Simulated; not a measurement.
An ordered 4-atom cell of Cd₂SO on the wurtzite lattice (P3m1), relaxed with r2SCAN: 4 runs in a PAW code, each a construction of maximally localised Wannier functions. The symmetry is P3m1 (No. 156, trigonal); conventional cell a = 3.859 Å, c = 6.353 Å, 20.49 Å³ an atom. O has 4 Cd at 2.18–2.30 Å; S has 4 Cd at 2.48–2.54 Å; Cd has 1 O at 2.18 Å and 3 S at 2.48 Å; Cd has 3 O at 2.30 Å and 1 S at 2.54 Å. The calculation is spin-unpolarised, and the structure need not be a phase that has been made.

```yaml
crystal:
  lattice:
    - [3.85929, 0.00000, 0.00000]
    - [-1.92964, 3.34224, 0.00000]
    - [0.00000, 0.00000, 6.35344]
  atoms:
    - { symbol: O, position: [0.66667, 0.33333, 0.00493] }
    - { symbol: S, position: [0.33333, 0.66667, 0.49144] }
    - { symbol: Cd, position: [0.66667, 0.33333, 0.66136] }
    - { symbol: Cd, position: [0.33333, 0.66667, 0.09227] }
```

Windows count from the top of the filled bands, or the Fermi level where a functional gives no gap; a dash means that no such window was set (without an outer window there is no disentanglement).

| functional | SCF mesh | trial orbitals | functions | mesh | window (eV) | frozen (eV) | Ω total (Å²) | Ω invariant (Å²) | largest spread (Å²) | least projectability | interpolation miss of the model's filled bands (eV, to the nearest computed level) |
| --- | --- | --- | --- | --- | --- | --- | --- | --- | --- | --- | --- |
| PBE | 6×6×4 | Cd d | 10 | 6×6×4 | – | – | 9.71 | 9.55 | 1.32 | 0.78 | 0.007 |
| r2SCAN | 6×6×4 | Cd d | 10 | 6×6×4 | – | – | 9.48 | 9.34 | 1.30 | 0.78 | 0.006 |
| HSE06 | 6×6×4 | O s, O p, S s, S p | 8 | 6×6×4 | – | – | 13.12 | 12.52 | 2.18 | 0.73 | – |
| HSE06 | 6×6×4 | Cd d | 10 | 6×6×4 | – | – | 9.07 | 8.95 | 1.24 | 0.77 | – |

The runs are scalar-relativistic, without spin-orbit coupling.

Time and hardware: 4 timed runs behind this (inputs of 4 atoms) needed 4 s to 2.9 min of wall time each, on 4 threads of Intel Xeon Platinum 8488C (Sapphire Rapids). Launch command: `dft run input.yaml --threads 4 --pin off --max-ram 3686MiB --backend cpu --events-out ev --progress --plain --runs-dir out`. The hosts were shared, and the program was a development build.
